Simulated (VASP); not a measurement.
GeSe in VASP 6.6.1, single-point calculation

INCAR

```
ENCUT = 520
PREC = Accurate
IBRION = -1
NSW = 0
ISMEAR = -1
LWAVE = .FALSE.
NBANDS = 17
LREAL = .FALSE.
GGA = PE
NELM = 52
EDIFF = 1E-7
LCHARG = .FALSE.
SIGMA = 0.02
ISIF = 2
LASPH = .TRUE.
```

KPOINTS

```
KPOINTS created by Atomic Simulation Environment
0
Gamma
6 6 6
0 0 0
```

POSCAR

```
Ge Se
 1.0000000000000000
    -0.0000000000000000    2.8108905654226368    2.8108905654226368
     2.8108905654226368    0.0000000000000000    2.8108905654226368
     2.8108905654226368    2.8108905654226368   -0.0000000000000000
 Ge  Se
   1   1
Cartesian
 -0.0000000000000000 -0.0000000000000000  0.0000000000000000
  2.8108905654226368  2.8108905654226368  2.8108905654226368
```

The recommended PBE PAW datasets give the neutral cell 20 valence electrons.

Command

```
mpirun -np 1 vasp_std
```

Question: Predict the outcome of this run.

Answer: It converged. Results: gap between bands v and c on the k mesh 0.13 eV; least direct gap on the k mesh 0.13 eV; pressure 1.1 GPa. Band v is the last that the valence electrons fill when counted band by band, and c is the next.

OSZICAR

```
N       E                     dE             d eps       ncg     rms          rms(c)
DAV:   1     0.114920497899E+03    0.11492E+03   -0.10065E+04   610   0.245E+03
DAV:   2     0.599339187796E+01   -0.10893E+03   -0.10468E+03   584   0.429E+02
DAV:   3    -0.817212612609E+01   -0.14166E+02   -0.14045E+02   650   0.101E+02
DAV:   4    -0.853254808457E+01   -0.36042E+00   -0.36016E+00   651   0.163E+01
DAV:   5    -0.853682375732E+01   -0.42757E-02   -0.42755E-02   672   0.214E+00    0.322E+00
DAV:   6    -0.844526941781E+01    0.91554E-01   -0.23491E-01   775   0.319E+00    0.198E+00
DAV:   7    -0.844634314046E+01   -0.10737E-02   -0.42650E-02   665   0.101E+00    0.911E-01
DAV:   8    -0.844799600443E+01   -0.16529E-02   -0.51222E-03   696   0.818E-01    0.814E-02
DAV:   9    -0.844795283561E+01    0.43169E-04   -0.67340E-04   777   0.326E-01    0.350E-02
DAV:  10    -0.844797833298E+01   -0.25497E-04   -0.82812E-05   619   0.585E-02    0.112E-02
DAV:  11    -0.844798006542E+01   -0.17324E-05   -0.16637E-05   763   0.536E-02    0.232E-03
DAV:  12    -0.844798015805E+01   -0.92626E-07   -0.13269E-06   698   0.133E-02    0.163E-03
DAV:  13    -0.844797994028E+01    0.21777E-06   -0.11097E-07   535   0.498E-03    0.624E-04
DAV:  14    -0.844797987956E+01    0.60717E-07   -0.28909E-08   331   0.109E-03
   1 F= -.84479799E+01 E0= -.84478592E+01  d E =-.241392E-03
```

Standard output (part)

```
POSCAR found type information on POSCAR GeSe
 POSCAR found :  2 types and       2 ions
 LDA part: xc-table for (Slater+PW92), standard interpolation
 POSCAR, INCAR and KPOINTS ok, starting setup
 WAVECAR not read
 entering main loop
```

On sound settings PBE gives a gap of 0.13 eV on its mesh and a pressure of 1.3 GPa for the intended cell.

Cost: the VASP run behind this (2 atoms in its input) took 15 s on one MPI rank of Intel Xeon Platinum 8488C. The host was shared, so the time is rough.
